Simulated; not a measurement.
# From PBEsol to G0W0: AlGaAs2 (zincblende [001] superlattice)

Wanted: the gap of AlGaAs2 (zincblende [001] superlattice) with a many-body correction, and the time that it takes.

Main program and level: unnamed code; PBEsol, then G0W0 on it, plane waves, PAW.

### Step 1. The starting structure

The cell holds 24 atoms: 6 Ga, 12 As and 6 Al. Cell: a = 4.000 Å, b = 4.000 Å, c = 33.944 Å, α = 90.0°, β = 90.0°, γ = 90.0°. It derives from GaAs. Regions: GaAs, 12 atoms (6 Ga and 6 As); AlAs, 12 atoms (6 Al and 6 As). The structure's axis is c.

The start is a generated structure, not a measured one. The default PAW set here is soft_1. Its files were made with PBE; for other functionals the partial waves and projectors stay those of PBE.

### Step 2. Relaxing the structure

The structure is relaxed first.

This step: DFT, PBEsol, plane waves, PAW.

File input.yaml:

```yaml
crystal:
  lattice:
    - [4.0002798379, 0.0, 0.0]
    - [0.0, 4.0002798379, 0.0]
    - [0.0, 0.0, 33.943513366]
  atoms:
    - { symbol: Ga, position: [0.0, 0.0, 0.0208594797] }
    - { symbol: As, position: [0.5, 0.0, 0.0624738536] }
    - { symbol: Ga, position: [0.5, 0.5, 0.1040882275] }
    - { symbol: As, position: [0.0, 0.5, 0.1457026014] }
    - { symbol: Ga, position: [0.0, 0.0, 0.1873169753] }
    - { symbol: As, position: [0.5, 0.0, 0.2289313492] }
    - { symbol: Ga, position: [0.5, 0.5, 0.2705457232] }
    - { symbol: As, position: [0.0, 0.5, 0.3121600971] }
    - { symbol: Ga, position: [0.0, 0.0, 0.353774471] }
    - { symbol: As, position: [0.5, 0.0, 0.3953888449] }
    - { symbol: Ga, position: [0.5, 0.5, 0.4370032188] }
    - { symbol: As, position: [0.0, 0.5, 0.4786175927] }
    - { symbol: Al, position: [0.0, 0.0, 0.5202319666] }
    - { symbol: As, position: [0.5, 0.0, 0.561950926] }
    - { symbol: Al, position: [0.5, 0.5, 0.6036698854] }
    - { symbol: As, position: [0.0, 0.5, 0.6453888449] }
    - { symbol: Al, position: [0.0, 0.0, 0.6871078043] }
    - { symbol: As, position: [0.5, 0.0, 0.7288267637] }
    - { symbol: Al, position: [0.5, 0.5, 0.7705457232] }
    - { symbol: As, position: [0.0, 0.5, 0.8122646826] }
    - { symbol: Al, position: [0.0, 0.0, 0.853983642] }
    - { symbol: As, position: [0.5, 0.0, 0.8957026014] }
    - { symbol: Al, position: [0.5, 0.5, 0.9374215609] }
    - { symbol: As, position: [0.0, 0.5, 0.9791405203] }
kpoints:
  mp_grid: { grid: [6, 6, 1] }
hamiltonian:
  xc: pbesol
  pseudopotentials: { kind: paw, paw: { folder: "./paw" } }
scf:
  occupations: { method: fermi_dirac, width: 0.02 }
relax:
  f_tol: 0.015
  max_steps: 100
  cell: {}
```

On the command line:

```console
dft run input.yaml --threads 3 --pin off --max-ram 92160MiB --backend cuda --events-out ev --progress --plain --runs-dir out --devices 1 --max-vram 13GiB
```

Numbers of over 12 decimals in the logs are rounded to 6 here.

Log:

```text
Warning: <dir> the record states the generating functional pbe (its physics header spells it `PBE`), which answers neither for hamiltonian.xc's functional nor for the pbesol family's — results may be inconsistent (PPs are generated against a specific XC)
Warning: <dir> the record states the generating functional pbe (its physics header spells it `PBE`), which answers neither for hamiltonian.xc's functional nor for the pbesol family's — results may be inconsistent (PPs are generated against a specific XC)
Warning: <dir> the record states the generating functional pbe (its physics header spells it `PBE`), which answers neither for hamiltonian.xc's functional nor for the pbesol family's — results may be inconsistent (PPs are generated against a specific XC)
GPUs: using 1 of 1 available (devices: 1).
Engine: dft, x86_64-unknown-linux-gnu
Pseudopotentials: kind: paw
Pseudopotential: Ga, paw, valence charge 13, recommended cutoff 420 eV (normal), <dir>
Pseudopotential: As, paw, valence charge 15, recommended cutoff 420 eV (normal), <dir>
Pseudopotential: Al, paw, valence charge 3, recommended cutoff 420 eV (normal), <dir>
Functional definition: PBEsol
  exchange = pbesol_x
  correlation = pbesol_c
device memory: the entry about to start is reckoned to put 6.9 GiB on a device that reports 17.3 GiB free (of which the cap on the GPU budget leaves the run 13.0 GiB)
GPU FFT provider: cuFFT
GPU libraries: cuBLAS 13.8.2, cuFFT 12.4.0, cuSOLVER 12.3.4
Crystal: 24 atoms, lattice volume = 543.172 Å³
Basis set: ecut = 420 eV, 10617 PW (Γ), exchange–correlation on 54×54×480 points (8 copies of the dense FFT grid, shifted against one another)
Bands: 166, of which v1, the nominal top of the filled ones, is band 138 counted from 1 (137 counted from 0)
Symmetry: 4 space group operations
Space group: Pmm2 (ITA 25), of the structure as read, at distance tolerance 8.2e-5 Å
k-points: 16 of 36
Non-local potential: Ga, projectors of the file, l = 0: 2, l = 1: 2, l = 2: 3, l = 3: 1
Non-local potential: As, projectors of the file, l = 0: 2, l = 1: 2, l = 2: 3, l = 3: 1
Non-local potential: Al, projectors of the file, l = 0: 2, l = 1: 2, l = 2: 1
PAW form: soft (Blöchl's): semilocal exchange-correlation on the pseudo side does not see the compensation charge
PAW frozen core: Ga, regenerated for the run's functional, and the local potential with it (the file was generated under x = pbe(κ = 0.804, μ = 0.219515), c = pbe(β = 0.066725))
PAW frozen core: As, regenerated for the run's functional, and the local potential with it (the file was generated under x = pbe(κ = 0.804, μ = 0.219515), c = pbe(β = 0.066725))
PAW frozen core: Al, regenerated for the run's functional, and the local potential with it (the file was generated under x = pbe(κ = 0.804, μ = 0.219515), c = pbe(β = 0.066725))
PAW one-centre angular grid: Ga, 590 points (default); XC on 64 Gauss nodes
PAW one-centre angular grid: As, 590 points (default); XC on 64 Gauss nodes
PAW one-centre angular grid: Al, 110 points (default); XC on 64 Gauss nodes
Initial density: superposition of atomic densities (chi_scale 0.1, normalization cell, long waves 63 % of neutral atoms (reshape's long-wave potential 1.63 eV rms, cloud 2.41 Å wide))
Initial wavefunctions: pseudopotential atomic-orbital guess
GPU buffer pool allocated for 174960 grid points (all kernels)
GPU transforms: local potential and band sums: pruned to the plane-wave sphere, on 27×27×225
Functional: x = pbesol(κ = 0.804, μ = 0.123457), c = pbesol(β = 0.046)
SCF iter   1: F=—  HF=-83373.776950 eV  |F-HF|=—  |Δ(HF+E_count)|=         —  Δρ=4.17e-2  dr2=8.28e0  ethr=3.10e-3  ⟨swp⟩=5.8  Hψ=9460  notcnv=0  defer=45
preconditioner: auto → Resta (q_TF=auto, 2.437 Å⁻¹)  ε∞=3.4  [insulator: Δε(μ)=0.725 eV  Ē_g=12.872 eV  σ=0.020 eV  W_gap=1.00  n_scr=154 (ndim 8)  ℏωp=19.9 eV  f_vac=0.000  D(μ)=0.00/eV (n_scr^D=0)  ε∞_Penn≈3.4]
SCF iter   2: F=—  HF=-83372.506127 eV  |F-HF|=—  |Δ(HF+E_count)|=    1.27e0  Δρ=2.26e-2  dr2=2.69e0  ethr=3.00e-3  ⟨swp⟩=2.0  Hψ=3155  notcnv=0  defer=349
SCF iter   3: F=—  HF=-83371.894598 eV  |F-HF|=—  |Δ(HF+E_count)|=   6.12e-1  Δρ=4.08e-3  dr2=8.32e-2  ethr=9.74e-4  ⟨swp⟩=3.0  Hψ=5431  notcnv=0  defer=361
SCF iter   4: F=—  HF=-83371.821557 eV  |F-HF|=—  |Δ(HF+E_count)|=   7.30e-2  Δρ=2.00e-3  dr2=1.86e-2  ethr=3.01e-5  ⟨swp⟩=3.2  Hψ=4384  notcnv=0  defer=353
SCF iter   5: F=—  HF=-83371.830482 eV  |F-HF|=—  |Δ(HF+E_count)|=   8.93e-3  Δρ=4.58e-4  dr2=1.44e-3  ethr=6.75e-6  ⟨swp⟩=2.0  Hψ=3590  notcnv=0  defer=353
SCF iter   6: F=—  HF=-83371.830947 eV  |F-HF|=—  |Δ(HF+E_count)|=   4.65e-4  Δρ=1.29e-4  dr2=1.03e-4  ethr=5.21e-7  ⟨swp⟩=2.0  Hψ=4421  notcnv=0  defer=353
SCF iter   7: F=—  HF=-83371.830367 eV  |F-HF|=—  |Δ(HF+E_count)|=   5.81e-4  Δρ=5.90e-5  dr2=1.48e-5  ethr=3.73e-8  ⟨swp⟩=2.0  Hψ=4511  notcnv=0  defer=353
SCF iter   8: F=—  HF=-83371.831414 eV  |F-HF|=—  |Δ(HF+E_count)|=   1.05e-3  Δρ=1.23e-5  dr2=1.41e-6  ethr=5.36e-9  ⟨swp⟩=2.0  Hψ=4144  notcnv=0  defer=353
SCF iter   9: F=—  HF=-83371.831415 eV  |F-HF|=—  |Δ(HF+E_count)|=   6.78e-7  Δρ=5.87e-6  dr2=1.21e-7  ethr=5.09e-10  ⟨swp⟩=2.0  Hψ=3951  notcnv=0  defer=353
[...]
relax step   2: F+E_penalty+E_count = -83371.83538184 eV  Δ(F+E_penalty+E_count) = -3.967e-3 eV  max|allowed force component| = 5.255e-3 eV/Å  Δτ_max = 0.0154 Å  P = +0.019 GPa  Ω = 545.882 Å³  energy of the carried Pulay correction = -4.031e-4 eV  (6 SCF iters, dr2 threshold 4.93e-7 eV, accepted)
[...]
relax step   3: F+E_penalty+E_count = -83371.83554980 eV  Δ(F+E_penalty+E_count) = -1.680e-4 eV  max|allowed force component| = 8.816e-4 eV/Å  Δτ_max = 0.0022 Å  P = +0.002 GPa  Ω = 546.022 Å³  energy of the carried Pulay correction = -4.239e-4 eV  (6 SCF iters, dr2 threshold 1.59e-8 eV, accepted)
[...]
relax step   4: F+E_penalty+E_count = -83371.83602078 eV  Δ(F+E_penalty+E_count) = -4.710e-4 eV  max|allowed force component| = 8.817e-4 eV/Å  Δτ_max = 0.0000 Å  P = +0.002 GPa  Ω = 546.022 Å³  stress off target by 4.81e-3 GPa  SCF on the basis re-selected at this cell (its energy is not comparable with the rows above)  (6 SCF iters)
basis re-selected at this cell: Δ(F+E_penalty+E_count) = -4.710e-4 eV, ΔP = +0.000 GPa vs the last step (what re-selecting the basis moved, of the pressure what is left beyond the Pulay correction that the steps carried, after the strain that the cell walked since its last selection, with what the two solves' SCF thresholds leave and, on support functions, any second-order correction that the steps lacked; it is no m [...]
SCF converged after 6 iterations
Free energy (F): -83371.836021 eV
Harris-Foulkes:  -83371.836021 eV  (|F-HF|=4.37e-11)
Internal energy: -83371.836021 eV  (E = F + TS)
E sigma→0 (E₀):  -83371.836021 eV
Fermi energy:    7.414587 eV
--- Per-component energies (eV) ---
  E_band       = -3634.540135
  E_kinetic    = 1982.982669
  E_local      = -66447.264457  (includes V_loc(G=0)·N_el)
  E_nonlocal   = -5195.162790
  E_hartree    = 35623.178257
  E_xc         = -1441.224898
  E_vxc        = -1397.454622  (∫ρ·V_xc dr)
  E_paw        = -38107.548009  (= ΣΔE_a)
  E_vpaw       = -3823.995708  (= ΣTr[D̂ρ^β])
  E_aug_tail   = -0.001602  (compensation charges beyond the density's cutoff)
  E_ewald      = -9803.685063
  E_core_change = 16.889871  (= ΣΔE_core)
  E_smearing   = -0.000000  (= −TS)
  E_closure    = 0.000000  (closes the sum)
  Σ components = -83371.836021   (vs F -83371.836021, Δ=0.00e0)
--- Forces (eV/Å), atoms counted from 1 ---
  atom   1  Ga     0.00000000     0.00000000    -0.00056013
  atom   2  As     0.00000000     0.00000000    -0.00014188
  atom   3  Ga     0.00000000     0.00000000     0.00006572
  atom   4  As     0.00000000     0.00000000    -0.00000848
  atom   5  Ga     0.00000000     0.00000000     0.00001054
  atom   6  As     0.00000000     0.00000000    -0.00000911
  atom   7  Ga     0.00000000     0.00000000    -0.00000743
  atom   8  As     0.00000000     0.00000000     0.00002405
  atom   9  Ga     0.00000000     0.00000000    -0.00001472
  atom  10  As     0.00000000     0.00000000     0.00015259
  atom  11  Ga     0.00000000     0.00000000     0.00053496
  atom  12  As     0.00000000     0.00000000     0.00076521
  atom  13  Al     0.00000000     0.00000000    -0.00088173
  atom  14  As     0.00000000     0.00000000     0.00013505
  atom  15  Al     0.00000000     0.00000000     0.00001989
  atom  16  As     0.00000000     0.00000000     0.00005426
  atom  17  Al     0.00000000     0.00000000    -0.00003382
  atom  18  As     0.00000000     0.00000000    -0.00000032
  atom  19  Al     0.00000000     0.00000000     0.00004060
  atom  20  As     0.00000000     0.00000000    -0.00006441
  atom  21  Al     0.00000000     0.00000000    -0.00004610
  atom  22  As     0.00000000     0.00000000    -0.00016829
  atom  23  Al     0.00000000     0.00000000     0.00088020
  atom  24  As     0.00000000     0.00000000    -0.00074658
  max |Σ_I F_I| component: 7.44e-8 eV/Å
--- Stress (GPa, compression-positive) ---
        0.001266       0.000000       0.000000
        0.000000       0.000978       0.000000
        0.000000       0.000000       0.004815
  P = ⅓ Tr σ = 0.0024 GPa (0.024 kbar)
--- Band table (eV; the first three rows and the last of 16) ---
  k-point 0: bands = [... 134 lower, 6.5771, 6.8768, 6.9362, 6.9362, 7.8782, 8.0280, 8.2147, 8.4127, ... 24 higher]
  k-point 1: bands = [... 134 lower, 6.5443, 6.5566, 6.5988, 6.8415, 8.5055, 8.6785, 8.7584, 8.7710, ... 24 higher]
  k-point 2: bands = [... 134 lower, 6.0818, 6.2306, 6.3343, 6.4807, 8.3966, 8.4280, 8.9006, 9.0270, ... 24 higher]
  k-point 15: bands = [... 134 lower, 4.4273, 4.4291, 4.4306, 4.4306, 8.0960, 8.1193, 8.6587, 8.6963, ... 24 higher]
--- Relaxed structure (3 steps of the walk, 3 accepted, 1 SCFs on fresh bases) ---
  F+E_penalty+E_count = -83371.83602078 eV   max|allowed force component| = 8.817e-4 eV/Å   (the final SCF, on the basis selected at the relaxed cell)
  cell:  # Å, volume = 546.0225 Å³
    - [4.011691, 0.0, 0.0]
    - [0.0, 4.011702, 0.0]
    - [0.0, 0.0, 33.927693]
  atoms:
    - { symbol: Ga, position: [0.0, 0.0, 0.021152] }
    - { symbol: As, position: [0.5, 0.0, 0.062699] }
    - { symbol: Ga, position: [0.5, 0.5, 0.104232] }
    - { symbol: As, position: [0.0, 0.5, 0.145778] }
    - { symbol: Ga, position: [0.0, 0.0, 0.187329] }
    - { symbol: As, position: [0.5, 0.0, 0.228879] }
    - { symbol: Ga, position: [0.5, 0.5, 0.270429] }
    - { symbol: As, position: [0.0, 0.5, 0.311980] }
    - { symbol: Ga, position: [0.0, 0.0, 0.353526] }
    - { symbol: As, position: [0.5, 0.0, 0.395058] }
    - { symbol: Ga, position: [0.5, 0.5, 0.436606] }
    - { symbol: As, position: [0.0, 0.5, 0.478303] }
    - { symbol: Al, position: [0.0, 0.0, 0.519954] }
    - { symbol: As, position: [0.5, 0.0, 0.561731] }
    - { symbol: Al, position: [0.5, 0.5, 0.603518] }
    - { symbol: As, position: [0.0, 0.5, 0.645309] }
    - { symbol: Al, position: [0.0, 0.0, 0.687093] }
    - { symbol: As, position: [0.5, 0.0, 0.728879] }
    - { symbol: Al, position: [0.5, 0.5, 0.770665] }
    - { symbol: As, position: [0.0, 0.5, 0.812450] }
    - { symbol: Al, position: [0.0, 0.0, 0.854241] }
    - { symbol: As, position: [0.5, 0.0, 0.896028] }
    - { symbol: Al, position: [0.5, 0.5, 0.937804] }
    - { symbol: As, position: [0.0, 0.5, 0.979455] }
```

It took 31 s on 1 × NVIDIA H100 80GB HBM3 (shared by 6 runs) with 3 threads of AMD EPYC 7R13 (Zen 3), shared host; peak memory 1.1 GiB; 26 s of CPU time.

The steps of the relaxation:

```
step  energy less that of the first step (eV)  largest force component (eV/Å)  pressure (GPa)  volume (Å³)
   1                                   0.0000                          0.0331            0.38       543.17
   2                                  -0.0040                          0.0053            0.02       545.88
   3                                  -0.0041                          0.0009            0.00       546.02
  4*                                  -0.0046                          0.0009            0.00       546.02
```

Relaxation steps marked * repeat the geometry before them on a plane-wave basis chosen anew for their cell, so energy and pressure can jump there.

Forces are held to the 4 operations that the run works with; a distortion that breaks them can't arise in this run.

```
     cell as run  before   after  change
           a (Å)   4.000   4.012  +0.3 %
           b (Å)   4.000   4.012  +0.3 %
           c (Å)  33.944  33.928  -0.0 %
volume (Å³/atom)   22.63   22.75  +0.5 %
```

The atoms that moved most (Å, as changes of fractional coordinates times the final cell):

```
atom     dx     dy      dz  length
Ga11  0.000  0.000  -0.013   0.013
Al23  0.000  0.000   0.013   0.013
As10  0.000  0.000  -0.011   0.011
As22  0.000  0.000   0.011   0.011
As24  0.000  0.000   0.011   0.011
As12  0.000  0.000  -0.011   0.011
 Ga1  0.000  0.000   0.010   0.010
Al13  0.000  0.000  -0.009   0.009
```

The program's warnings for this run: band table not solved further; pseudo functional mismatch.

(Continued in part 2 of 3.)

[Paths, hosts, dates, memory and timing lines, banners, echoed tables and standing remarks are left out of the program output.]

[Logs are printed without paths, hosts, clocks, repeated set-up lines and the standing remarks that a program may print on its own settings, such as how far it seeks lower states.]

[Runs of the session that timed out or met a known fault of the program may be left out.]

[Cells called generated may have been cut or substituted from an entry of the Crystallography Open Database or the Materials Project.]

[Hosts, paths, dates, database ids (printed as entryN), source tags and the programs' standing remarks are cut or masked in the printed files.]

[Where an RPA ε∞ is given, it is that of the G0W0 mesh and is not shown converged in it. Names of k-points follow the symmetry that the program found, which can be lower than the space group named. Band edges on a path are those of the sampled points; other points can move an edge, and change direct to indirect where valleys lie close.]

[Hybrid gaps are those of their k-mesh and are not shown converged in it.]
